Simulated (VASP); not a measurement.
A run of VASP 6.6.1 is set up as follows.

The input INCAR:

```
SYSTEM = P
ALGO = Normal ; EDIFF = 1E-7
ENCUT = 520 ; GGA = PE
ISIF = 2 ; ISMEAR = -1
LASPH = .TRUE. ; LCHARG = .FALSE.
LREAL = .FALSE. ; LWAVE = .FALSE.
NBANDS = 8 ; NELM = 60
PREC = Accurate ; SIGMA = 0.05
```

KPOINTS

```
k-points
0
G
  20 20 20
  0 0 0
```

Contents of POSCAR:

```
P
1.0
    0.0000000000      1.9248655792      1.9248655792
    1.9248655792      0.0000000000      1.9248655792
    1.9248655792      1.9248655792      0.0000000000
P
1
Direct
    0.0000000000      0.0000000000      0.0000000000
```

Potentials or basis: VASP PAW PBE potentials, release 64 (P).

Command:

```console
$ cat potpaw_PBE.64/P/POTCAR > POTCAR
$ mpirun -np 1 vasp_std > vasp.out
```

(1) Predict the pressure.

(2) Estimate the band gap on the k mesh.

Answers

(1) 1.7 GPa.

(2) none (metal or under the smearing width).

Timing: the PBE single point behind this took 29 s of wall time on one MPI rank of AMD EPYC 7R43 (Zen 3). The host was shared, so the time is rough.
